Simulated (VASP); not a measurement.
# TiO (P-6m2) in VASP: a series of runs

The runs below take TiO through single point, with PBEsol+U, LDA+U.

All numbers are computed with VASP 6.6.1; they aren't measurements. Logs are shortened: lines on timing, memory, paths and dates and some standing lists are left out, and cuts for length are marked.

## 1. The crystal as given

Symmetry: P-6m2, No. 187, hexagonal system. The conventional cell has a = 3.009 Å, b = 3.009 Å, c = 2.937 Å, α = 90.00°, β = 90.00°, γ = 120.00°. Ti (site symmetry -6m2) has 6 O at 2.27 Å as nearest neighbours. O (site symmetry -6m2) has 6 Ti at 2.27 Å as nearest neighbours.

The cell comes from a database or a generator and needn't be the stable form of this composition.

## 2. Single point, PBEsol+U, collinear spin, ferromagnetic start

File INCAR:

```
  ALGO = Normal
  EDIFF = 1E-6
  ENCUT = 520
  GGA = PS
  ISIF = 2
  ISMEAR = 0
  ISPIN = 2
  LASPH = True
  LCHARG = True
  LDAU = True
  LDAUJ = 0 0
  LDAUL = 2 -1
  LDAUPRINT = 1
  LDAUTYPE = 2
  LDAUU = 4 0
  LELF = True
  LMAXMIX = 4
  LORBIT = 11
  LREAL = False
  LVHAR = True
  LWAVE = False
  MAGMOM = 1 0
  NELM = 60
  NUPDOWN = 4
  PREC = Accurate
  SIGMA = 0.05
```

File KPOINTS:

```
k-points
0
Gamma
  7 7 6
```

File POSCAR:

```
TiO
1.0
    3.0094341500      0.0000000000      0.0000000000
   -1.5047170800      2.6062464300      0.0000000000
    0.0000000000      0.0000000000      2.9370586300
Ti O
1 1
Direct
    0.0000000000      0.0000000000      0.0000000000
    0.6666666667      0.3333333333      0.5000000000
```

Potentials or basis: VASP PAW PBE potentials, release 64 (Ti_sv, O).

The run is started by

```bash
> cat potpaw_PBE.64/Ti_sv/POTCAR potpaw_PBE.64/O/POTCAR > POTCAR
> mpirun -np 1 vasp_std > vasp.out
```

OUTCAR:

```text
EDIFF = 1E-6
   ENCUT = 520
   GGA = PS
   ISIF = 2
   ISMEAR = 0
   ISPIN = 2
   LASPH = True
   LORBIT = 11
   LREAL = False
   NELM = 60
   NUPDOWN = 4
   PREC = Accurate

 ion  position               nearest neighbor table
   1  0.000  0.000  0.000-   2 2.27   2 2.27   2 2.27   2 2.27   2 2.27   2 2.27
   2  0.667  0.333  0.500-   1 2.27   1 2.27   1 2.27   1 2.27   1 2.27   1 2.27

  LATTYP: Found a hexagonal cell.
 ALAT       =     3.0094341500
 C/A-ratio  =     0.9759504557

  Lattice vectors:

 A1 = (   3.0094341500,   0.0000000000,   0.0000000000)
 A2 = (  -1.5047170800,   2.6062464300,   0.0000000000)
 A3 = (   0.0000000000,   0.0000000000,   2.9370586300)

Analysis of symmetry for initial positions (statically):
=====================================================================
 Subroutine PRICEL returns:
 Original cell was already a primitive cell.

 Routine SETGRP: Setting up the symmetry group for a
 hexagonal supercell.

 Subroutine GETGRP returns: Found 12 space group operations
 (whereof 12 operations were pure point group operations)
 out of a pool of 24 trial point group operations.

The static configuration has the point symmetry D_3h.

Analysis of symmetry for dynamics (positions and initial velocities):
=====================================================================
 Subroutine PRICEL returns:
 Original cell was already a primitive cell.

 Routine SETGRP: Setting up the symmetry group for a
 hexagonal supercell.

 Subroutine GETGRP returns: Found 12 space group operations
 (whereof 12 operations were pure point group operations)
 out of a pool of 24 trial point group operations.

The dynamic configuration has the point symmetry D_3h.

Analysis of structural, dynamic, and magnetic symmetry:
=====================================================================
 Subroutine PRICEL returns:
 Original cell was already a primitive cell.

 Routine SETGRP: Setting up the symmetry group for a
 hexagonal supercell.

 Subroutine GETGRP returns: Found 12 space group operations
 (whereof 12 operations were pure point group operations)
 out of a pool of 24 trial point group operations.

The overall configuration has the point symmetry D_3h.

 Subroutine INISYM returns: Found 12 space group operations
 (whereof 12 operations are pure point group operations),
 and found     1 'primitive' translations

----------------------------------------------------------------------------------------

                                     Primitive cell

  volume of cell :      23.0363

  direct lattice vectors                    reciprocal lattice vectors
     3.009434150  0.000000000  0.000000000     0.332288381  0.191846786  0.000000000
    -1.504717080  2.606246430  0.000000000     0.000000000  0.383693571  0.000000000
     0.000000000  0.000000000  2.937058630     0.000000000  0.000000000  0.340476690

  length of vectors
     3.009434150  3.009434157  2.937058630     0.383693572  0.383693571  0.340476690

  position of ions in fractional coordinates (direct lattice)
     0.000000000  0.000000000  0.000000000
     0.666666667  0.333333333  0.500000000

  ion indices of the primitive-cell ions
   primitive index   ion index
                 1           1
                 2           2

----------------------------------------------------------------------------------------

 KPOINTS: k-points

Automatic generation of k-mesh.
 Grid dimensions read from file:
[... 81 lines left out ...]
   EFERMI_NEDOS =   21; number of points for ismear=-14 and -15
   IALGO  =     38    algorithm
   IMIX   =      4    mixing-type and parameters
     AMIX     =   0.40;   BMIX     =  1.00
     AMIX_MAG =   1.60;   BMIX_MAG =  1.00
  volume/ion in A,a.u.               =      11.52        77.73
  Fermi-wavevector in a.u.,A,eV,Ry     =   1.507861  2.849444 30.934822  2.273645
  Thomas-Fermi vector in A             =   2.618391
   LORBIT       =     11    0 simple, 1 ext, 2 COOP (PROOUT), +10 PAW based schemes
 LDA+U is selected, type is set to LDAUTYPE =  2
[... 36 lines left out ...]
  o =  0.0693  v = -0.0000 -0.3789  0.0000 -0.9255 -0.0000  0.0000  0.0000  0.0000  0.0000  0.0000      0.0000  0.0000  0.0000  0.0000  0.0000  0.0000  0.0000  0.0000  0.0000  0.0000
  o =  0.0693  v = -0.0000 -0.9255 -0.0000  0.3789 -0.0000  0.0000  0.0000  0.0000  0.0000  0.0000      0.0000  0.0000  0.0000  0.0000  0.0000  0.0000  0.0000  0.0000  0.0000  0.0000
  o =  0.6370  v =  0.7384 -0.0000 -0.0000 -0.0000  0.6744  0.0000  0.0000  0.0000  0.0000  0.0000      0.0000  0.0000  0.0000  0.0000  0.0000  0.0000  0.0000  0.0000  0.0000  0.0000
  o =  0.6370  v =  0.6744  0.0000  0.0000  0.0000 -0.7384  0.0000  0.0000  0.0000  0.0000  0.0000      0.0000  0.0000  0.0000  0.0000  0.0000  0.0000  0.0000  0.0000  0.0000  0.0000
  o =  0.8095  v = -0.0000  0.0000 -1.0000 -0.0000 -0.0000  0.0000  0.0000  0.0000  0.0000  0.0000      0.0000  0.0000  0.0000  0.0000  0.0000  0.0000  0.0000  0.0000  0.0000  0.0000

 number of electron      18.0000003 magnetization       3.9999019

 Free energy of the ion-electron system (eV)
  ---------------------------------------------------
  ext. energy  EPLUGINS =         0.00000000
  ---------------------------------------------------
  free energy    TOTEN  =        -8.34337826 eV

  energy without entropy =       -8.33941317  energy(sigma->0) =       -8.34139571

 E-fermi :   3.4245     XC(G=0): -11.8646

 val. band max:       11.6881417812   @ k =   0.2857   0.0000   0.5000
 cond. band min:       3.4278259025   @ k =   0.4286   0.1429   0.0000
 fundamental gap:     -8.2603158787
 Fermi energy:        11.6886729102

 spin component 1

 k-point     1 :       0.0000    0.0000    0.0000
  band No.  band energies     occupation
      1     -46.7540      1.00000
      2     -23.3022      1.00000
      3     -22.9557      1.00000
      4     -22.9557      1.00000
      5     -13.7679      1.00000
      6       1.8716      1.00000
      7       1.8716      1.00000
      8       2.4601      1.00000
      9       5.9165      1.00000
     10       8.3371      1.00000
     11      10.4947      1.00000
     12      10.4947      1.00000
[... 793 lines left out ...]
      3     -21.1824      1.00000
      4     -21.0395      1.00000
      5     -11.0981      1.00000
      6       2.0656      1.00000
      7       2.5217      1.00000
      8       3.0426      1.00000
      9      12.7185      0.00000
     10      14.4184      0.00000
     11      14.9995      0.00000
     12      15.5608      0.00000
     13      16.3608      0.00000
     14      19.4723      0.00000

 [... further k-points ...]
[... 5 lines left out ...]
  --------------------------------------------------------------------------------------
  -------------------------------------------------------------------------------------
  Total        4.9569191      4.9569191      8.4541241     -0.0000000      0.0000000      0.0000000
  in kB      344.7541276    344.7541290    587.9850237     -0.0000007      0.0000000      0.0000000
  external PRESSURE =     425.8310934 kB  Pullay stress =       0.0000000 kB

 VOLUME and BASIS-vectors are now :
 -----------------------------------------------------------------------------
  energy-cutoff  :      520.00
  volume of cell :       23.04
      direct lattice vectors                 reciprocal lattice vectors
     3.009434150  0.000000000  0.000000000     0.332288381  0.191846786  0.000000000
    -1.504717080  2.606246430  0.000000000     0.000000000  0.383693571  0.000000000
     0.000000000  0.000000000  2.937058630     0.000000000  0.000000000  0.340476690

 POSITION                                       TOTAL-FORCE (eV/Angst)
 -----------------------------------------------------------------------------------
      0.00000      0.00000      0.00000        -0.000000      0.000000      0.000000
      1.50472      0.86875      1.46853         0.000000      0.000000      0.000000
 -----------------------------------------------------------------------------------
    total drift:                               -0.000000      0.000000      0.000000

  FREE ENERGIE OF THE ION-ELECTRON SYSTEM (eV)
  ---------------------------------------------------
  free  energy   TOTEN  =        -8.3433782562 eV

  energy  without entropy=       -8.3394131700  energy(sigma->0) =       -8.34139571

 total charge

# of ion       s       p       d       tot
------------------------------------------
    1        2.149   6.072   2.286  10.507
    2        1.610   3.222   0.000   4.832
--------------------------------------------------
tot          3.759   9.294   2.286  15.339

 magnetization (x)

# of ion       s       p       d       tot
------------------------------------------
    1        0.066   0.063   2.118   2.247
    2        0.044   0.855   0.000   0.898
--------------------------------------------------
tot          0.110   0.917   2.118   3.146
```

Run time: 11 s. Hardware: 1 thread of Intel Xeon 6975P-C (Granite Rapids), shared host; peak memory 0.15 GiB.

Results:

```yaml
Free_energy: -8.3434 eV
Pressure: 42.6 GPa
Net_moment: 4.00 μB per cell
Site_moments: Ti +2.25; O +0.90 μB
Valence_electrons_inside_the_program's_atomic_spheres: Ti 10.51; O 4.83
```

Eigenvalues of the final occupation matrices:
```tsv
site	spin	trace	eigenvalues
site 1 d	1	2.22	0.07 0.07 0.64 0.64 0.81
site 1 d	2	0.09	0.01 0.01 0.01 0.03 0.03
```

Caveat: the moment is held away from its start; the pressure on the cell as given is tens of GPa; the PAW data sets were made with another functional, which shifts forces and pressure a little; the total moment is fixed, so each spin has its own Fermi level. The state reached can hang on the start; a lower one may exist.

## 3. Single point, PBEsol+U, non-collinear spin, random start

File INCAR:

```
SYSTEM = TiO
ALGO = Normal
EDIFF = 1E-6
ENCUT = 520
GGA = PS
ISIF = 2
ISMEAR = 0
LASPH = .True.
LCHARG = .True.
LDAU = .True.
LDAUJ = 0 0
LDAUL = 2 -1
LDAUPRINT = 1
LDAUTYPE = 2
LDAUU = 4 0
LMAXMIX = 4
LNONCOLLINEAR = .True.
LORBIT = 11
LREAL = .False.
LVHAR = .True.
LWAVE = .False.
MAGMOM = -0.065 -0.207 -0.161 0 0 0
NBANDS = 30
NELM = 60
PREC = Accurate
SIGMA = 0.05
```

File KPOINTS:

```
k-points
0
Gamma
  7 7 6
  0 0 0
```

POSCAR is that of step 2.

Potentials or basis: VASP PAW PBE potentials, release 64 (Ti_sv, O).

The run is started by

```bash
> cat potpaw_PBE.64/Ti_sv/POTCAR potpaw_PBE.64/O/POTCAR > POTCAR
> mpirun -np 1 vasp_ncl > vasp.out
```

Wall time 2.7 min (1 thread of Intel Xeon 6975P-C (Granite Rapids), shared host); peak memory 0.4 GiB.

Results (log left out):

```
Free energy                                           : -15.3817 eV
Pressure                                              : -25.4 GPa
Band gap on the k mesh                                : none (metal or under the smearing width)
Net moment                                            : 0.00 μB per cell
Valence electrons inside the program's atomic spheres : Ti 10.05; O 4.95
```

Stress tensor (GPa, compression positive):
```
-26.63   0.00   0.00
  0.00 -26.63   0.00
  0.00   0.00 -22.96
```

Levels at points of the mesh, in eV from the Fermi level:
```csv
k point,band 15,band 16,band 17,band 18,band 19,band 20,band 21,band 22
"(0.00, 0.00, 0.00)",-5.00,-5.00,-2.68,-2.68,-0.09,-0.09,1.36,1.36
"(0.00, 0.00, 0.50)",-4.84,-4.84,0.10,0.10,0.10,0.10,0.53,0.53
```

Moments on the atoms (μB; x, y, z):
```
Ti  0.00 0.00 0.00
O   0.00 0.00 0.00
```

Caveat: the PAW data sets were made with another functional, which shifts forces and pressure a little.

## 4. Single point, LDA+U, collinear spin, ferromagnetic start

File INCAR:

```
SYSTEM = TiO
PREC = Accurate
ENCUT = 520
EDIFF = 1E-6
ISMEAR = 0
SIGMA = 0.05
LREAL = .False.
LASPH = .True.
NELM = 100
ALGO = Fast
ISIF = 2
LWAVE = .False.
LCHARG = .True.
ISPIN = 2
MAGMOM = 1 0
LORBIT = 11
LMAXMIX = 4
LDAU = .True.
LDAUTYPE = 2
LDAUL = 2 -1
LDAUU = 4 0
LDAUJ = 0 0
LDAUPRINT = 1
GGA = CA
LELF = .True.
LVHAR = .True.
NBANDS = 20
```

File KPOINTS:

```
Automatic mesh
0
Gamma
  7 7 6
  0 0 0
```

POSCAR is that of step 3.

Potentials or basis: VASP PAW LDA potentials, release 64 (Ti_sv, O).

The run is started by

```bash
> cat potpaw_LDA.64/Ti_sv/POTCAR potpaw_LDA.64/O/POTCAR > POTCAR
> mpirun -np 1 vasp_std > vasp.out
```

Wall time 23 s (1 thread of Intel Xeon Platinum 8375C at 2.90GHz (Ice Lake), shared host); peak memory 0.14 GiB.

It converged, with:

```yaml
Free_energy: -16.1328 eV
Pressure: -31.0 GPa
Band_gap_on_the_k_mesh: none (metal or under the smearing width)
Net_moment: 0.00 μB per cell
Valence_electrons_inside_the_program's_atomic_spheres: Ti 10.07; O 4.95
```

Stress tensor (GPa, compression positive):
```
-31.79   0.00   0.00
  0.00 -31.79   0.00
  0.00   0.00 -29.44
```

Levels at points of the mesh, in eV from the Fermi level:
Spin up:
```
           k point  band 5  band 6  band 7  band 8  band 9  band 10  band 11  band 12  band 13  band 14
(0.00, 0.00, 0.00)  -20.71   -5.25   -5.25   -5.03   -2.68    -0.02     1.31     1.31     2.23     2.23
(0.00, 0.00, 0.50)  -19.84   -8.65   -4.87   -4.87    0.04     0.04     0.51     1.87     1.87     4.95
```
Spin down:
| k point | band 7 | band 8 | band 9 | band 10 | band 11 | band 12 |
| --- | --- | --- | --- | --- | --- | --- |
| (0.00, 0.00, 0.00) | -5.25 | -5.03 | -2.68 | -0.02 | 1.31 | 1.31 |
| (0.00, 0.00, 0.50) | -4.87 | -4.87 | 0.04 | 0.04 | 0.51 | 1.87 |

Eigenvalues of the final occupation matrices:
| site | spin | trace | eigenvalues |
| --- | --- | --- | --- |
| site 1 d | 1 | 0.91 | 0.08 0.08 0.22 0.22 0.32 |
| site 1 d | 2 | 0.91 | 0.08 0.08 0.22 0.22 0.32 |

Caveat: the pressure on the cell as given is tens of GPa. The state reached can hang on the start; a lower one may exist.

## 5. Single point, LDA+U, collinear spin, antiferromagnetic start

File INCAR:

```
SYSTEM = TiO
ALGO = Normal ; EDIFF = 1E-7
ENCUT = 520 ; GGA = CA
ISIF = 2 ; ISMEAR = 0
ISPIN = 2 ; LASPH = .True.
LCHARG = .False. ; LDAU = .True.
LDAUJ = 0 0 ; LDAUL = 2 -1
LDAUPRINT = 1 ; LDAUTYPE = 2
LDAUU = 4 0 ; LMAXMIX = 4
LORBIT = 11 ; LREAL = .False.
LWAVE = .False. ; MAGMOM = 1 -1 0 0
NELM = 100 ; PREC = Accurate
SIGMA = 0.05
```

File KPOINTS:

```
k-points
0
Gamma
  6 4 6
  0 0 0
```

File POSCAR:

```
TiO
1.0
    1.5047170700      2.6062464300      0.0000000000
   -4.5141512300      2.6062464300      0.0000000000
    0.0000000000      0.0000000000      2.9370586300
Ti O
2 2
Direct
    0.0000000000      0.0000000000      0.0000000000
    0.5000000000      0.5000000000      0.0000000000
    0.5000000000      0.8333333333      0.5000000000
    0.0000000000      0.3333333333      0.5000000000
```

The run is started by

```bash
> cat potpaw_LDA.64/Ti_sv/POTCAR potpaw_LDA.64/O/POTCAR > POTCAR
> mpirun -np 1 vasp_std > vasp.out
```

Run time: 3.9 min. Hardware: 1 thread of Intel Xeon Platinum 8375C at 2.90GHz (Ice Lake), shared host; peak memory 0.2 GiB.

Results (log left out):

| Item | Value |
| --- | --- |
| Free energy | -32.2652 eV |
| Pressure | -30.9 GPa |
| Band gap on the k mesh | none (metal or under the smearing width) |
| Net moment | 0.00 μB per cell |
| Valence electrons inside the program's atomic spheres | Ti 10.07; O 4.95 |

Forces on the atoms (eV/Å):
```
Ti  -0.002  0.001  0.000
Ti  -0.002  0.001  0.000
O    0.002 -0.001  0.000
O    0.002 -0.001  0.000
```

Stress tensor (GPa, compression positive):
```
-31.79  -0.11   0.00
 -0.11 -31.92   0.00
  0.00   0.00 -29.10
```

Levels at points of the mesh, in eV from the Fermi level:
Spin up:
```
           k point  band 14  band 15  band 16  band 17  band 18  band 19  band 20  band 21  band 22
(0.00, 0.00, 0.00)    -5.25    -5.16    -5.03    -2.68    -2.11    -0.02     1.19     1.31     1.31
(0.50, 0.00, 0.00)    -6.09    -5.55    -5.55    -1.04    -1.03     0.22     0.23     1.32     1.32
(0.00, 0.50, 0.00)    -5.33    -5.19    -5.19    -2.05    -2.05     0.71     0.72     1.69     1.70
(0.50, 0.50, 0.00)    -5.59    -5.16    -5.16    -2.11    -2.11     1.19     1.19     1.87     1.87
(0.00, 0.00, 0.50)    -5.87    -4.88    -4.88    -0.82     0.04     0.04     0.52     1.54     1.87
(0.50, 0.00, 0.50)    -7.19    -5.87    -5.87    -0.70    -0.70     1.63     1.63     1.84     1.85
(0.00, 0.50, 0.50)    -6.07    -5.42    -5.42    -0.97    -0.96     1.00     1.01     1.39     1.39
(0.50, 0.50, 0.50)    -7.14    -5.87    -5.87    -0.82    -0.82     1.54     1.54     2.16     2.22
```
Spin down:
| k point | band 14 | band 15 | band 16 | band 17 | band 18 | band 19 | band 20 | band 21 | band 22 |
| --- | --- | --- | --- | --- | --- | --- | --- | --- | --- |
| (0.00, 0.00, 0.00) | -5.25 | -5.16 | -5.03 | -2.68 | -2.11 | -0.02 | 1.19 | 1.31 | 1.31 |
| (0.50, 0.00, 0.00) | -6.09 | -5.55 | -5.55 | -1.04 | -1.03 | 0.22 | 0.23 | 1.32 | 1.32 |
| (0.00, 0.50, 0.00) | -5.33 | -5.19 | -5.19 | -2.05 | -2.05 | 0.71 | 0.72 | 1.69 | 1.70 |
| (0.50, 0.50, 0.00) | -5.59 | -5.16 | -5.16 | -2.11 | -2.11 | 1.19 | 1.19 | 1.87 | 1.87 |
| (0.00, 0.00, 0.50) | -5.87 | -4.88 | -4.88 | -0.82 | 0.04 | 0.04 | 0.52 | 1.54 | 1.87 |
| (0.50, 0.00, 0.50) | -7.19 | -5.87 | -5.87 | -0.70 | -0.70 | 1.63 | 1.63 | 1.84 | 1.85 |
| (0.00, 0.50, 0.50) | -6.07 | -5.42 | -5.42 | -0.97 | -0.96 | 1.00 | 1.01 | 1.39 | 1.39 |
| (0.50, 0.50, 0.50) | -7.14 | -5.87 | -5.87 | -0.82 | -0.82 | 1.54 | 1.54 | 2.16 | 2.22 |

Eigenvalues of the final occupation matrices:
```
    site  spin  trace               eigenvalues
site 1 d     1   0.91  0.08 0.08 0.22 0.22 0.32
site 1 d     2   0.91  0.08 0.08 0.22 0.22 0.32
site 2 d     1   0.91  0.08 0.08 0.22 0.22 0.32
site 2 d     2   0.91  0.08 0.08 0.22 0.22 0.32
```

Caveat: the pressure on the cell as given is tens of GPa. The state reached can hang on the start; a lower one may exist.

## 6. The runs side by side

```tsv
level	potentials or basis	spin	fixed moment (μB)	k mesh	supercell matrix	gap on the mesh (eV)	pressure (GPa)	moment (μB)
PBEsol+U	VASP PAW PBE potentials, release 64 (Ti_sv, O)	collinear, ferromagnetic start	4	7 × 7 × 6	-	-	42.6	4.00
PBEsol+U	VASP PAW PBE potentials, release 64 (Ti_sv, O)	non-collinear, random start	-	7 × 7 × 6	-	none	-25.4	0.00
LDA+U	VASP PAW LDA potentials, release 64 (Ti_sv, O)	collinear, ferromagnetic start	-	7 × 7 × 6	-	none	-31.0	0.00
LDA+U	VASP PAW LDA potentials, release 64 (Ti_sv, O)	collinear, antiferromagnetic start	-	6 × 4 × 6	[1, 1, 0, -1, 1, 0, 0, 0, 1]	none	-30.9	0.00
```

Alike in all rows: task single point; Ti d U = 4 eV; cell as given; cutoff (eV) 520; smearing gaussian 0.05 eV.

Caveats: the pressure on the cell as given is tens of GPa (some runs); the PAW data sets were made with another functional, which shifts forces and pressure a little (some runs); the moment is held away from its start (some runs); the total moment is fixed, so each spin has its own Fermi level (some runs).

Absolute energies hang on the potentials; compare differences alone.
